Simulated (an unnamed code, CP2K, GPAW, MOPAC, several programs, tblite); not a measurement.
# What each method gives for InGaP2 (ordering on zincblende)

InGaP2 as one 8-atom ordering (P-4m2) on the zincblende lattice, relaxed with r2SCAN in the unnamed code, was computed with several methods. It is tetragonal, P-4m2 (No. 115); a = 4.005 Å, c = 11.425 Å in the conventional setting, 22.91 Å³ an atom. Around Ga lie 4 P at 2.39–2.40 Å; around P lie 4 Ga at 2.40 Å; around P lie 2 Ga at 2.39 Å and 2 In at 2.53 Å; around In lie 4 P at 2.53 Å; around P lie 4 In at 2.53 Å. No spin polarisation and no zero-point or thermal motion; the cell was built from a prototype and may be hypothetical.

```cif
data_structure
_symmetry_space_group_name_H-M 'P-4m2'
_symmetry_Int_Tables_number 115
_cell_length_a 4.0052
_cell_length_b 4.0052
_cell_length_c 11.4248
_cell_angle_alpha 90.000
_cell_angle_beta 90.000
_cell_angle_gamma 90.000
_cell_volume 183.28
loop_
_atom_site_label
_atom_site_type_symbol
_atom_site_symmetry_multiplicity
_atom_site_Wyckoff_symbol
_atom_site_fract_x
_atom_site_fract_y
_atom_site_fract_z
_atom_site_occupancy
Ga1 Ga 2 g 0.50000 0.00000 0.88466 1
P1 P 1 b 0.50000 0.50000 0.00000 1
P2 P 2 e 0.00000 0.00000 0.22953 1
In1 In 2 g 0.50000 0.00000 0.36533 1
P3 P 1 c 0.50000 0.50000 0.50000 1
```

Gaps and times are for a single point on this cell; volume and bulk modulus come from each method's own relaxation or energy curve at fixed shape, which is too stiff where a cell has free coordinates or axes. Times are rough, from shared hosts (Arm Neoverse V2), and each method has its own mesh and cell size. A double dagger marks a value from a curve with shape and coordinates held. PM7 (MOPAC) and PM6 (MOPAC): levels, charges or heat of formation failed a check of plausibility, so no values are given. PM6 (MOPAC), PM7 (MOPAC), GFN2-xTB (tblite) treat a cluster of cells at its zone centre, which samples few k points: where these miss a band edge, the gap comes out too large for that reason alone. Gaps from k meshes are read at a limited set of points (mesh, symmetry points, PBE's band edges), so each method's own least gap may be somewhat smaller. xTB and the PM methods were fitted mostly to molecules, and can miss a solid's gap by electronvolts. Minimal bases can be far off for gaps. GLLB-SC's gap includes the derivative discontinuity. d marks a direct gap, i an indirect one (no mark: not told apart), a dash a value that wasn't computed or didn't pass its checks.

```json
{"method": "light PBE (260 eV, its own mesh)", "kind": "light plane-wave", "gap (eV)": "0.98 d", "own volume (Å³/atom)": "–", "bulk modulus (GPa)": "–", "atoms computed": "8", "processor time": "3 s"}
{"method": "PM7 (MOPAC)", "kind": "semi-empirical", "gap (eV)": "–", "own volume (Å³/atom)": "–", "bulk modulus (GPa)": "–", "atoms computed": "72", "processor time": "–"}
{"method": "GFN2-xTB (tblite)", "kind": "tight binding", "gap (eV)": "1.28", "own volume (Å³/atom)": "–", "bulk modulus (GPa)": "–", "atoms computed": "72", "processor time": "–"}
{"method": "PM6 (MOPAC)", "kind": "semi-empirical", "gap (eV)": "–", "own volume (Å³/atom)": "–", "bulk modulus (GPa)": "–", "atoms computed": "72", "processor time": "–"}
{"method": "PBE/SZV (CP2K)", "kind": "small basis", "gap (eV)": "1.29 d", "own volume (Å³/atom)": "24.70‡", "bulk modulus (GPa)": "67‡", "atoms computed": "8", "processor time": "–"}
{"method": "PBE", "kind": "semilocal", "gap (eV)": "0.98 d", "own volume (Å³/atom)": "23.56", "bulk modulus (GPa)": "67‡", "atoms computed": "8", "processor time": "19 s"}
{"method": "r2SCAN", "kind": "semilocal", "gap (eV)": "1.43 d", "own volume (Å³/atom)": "22.91", "bulk modulus (GPa)": "77‡", "atoms computed": "8", "processor time": "33 s"}
{"method": "PBE/DZVP (CP2K)", "kind": "small basis", "gap (eV)": "0.94 d", "own volume (Å³/atom)": "23.73‡", "bulk modulus (GPa)": "67‡", "atoms computed": "8", "processor time": "–"}
{"method": "GLLB-SC (GPAW)", "kind": "model potential", "gap (eV)": "1.87", "own volume (Å³/atom)": "–", "bulk modulus (GPa)": "–", "atoms computed": "8", "processor time": "–"}
```

Against r2SCAN (1.43 eV) the nearest gap at the points sampled is that of PBE/SZV (CP2K) (-0.14 eV) and the farthest that of PBE/DZVP (CP2K) (-0.50 eV). r2SCAN is only a yardstick of convenience: semilocal gaps usually lie below measured ones, which GLLB-SC and hybrids aim to mend.

Volumes against r2SCAN's: PBE +2.8 %.

Runs without a result: GFN1-xTB (tblite) (single point).

The runs are scalar-relativistic, without spin-orbit coupling.
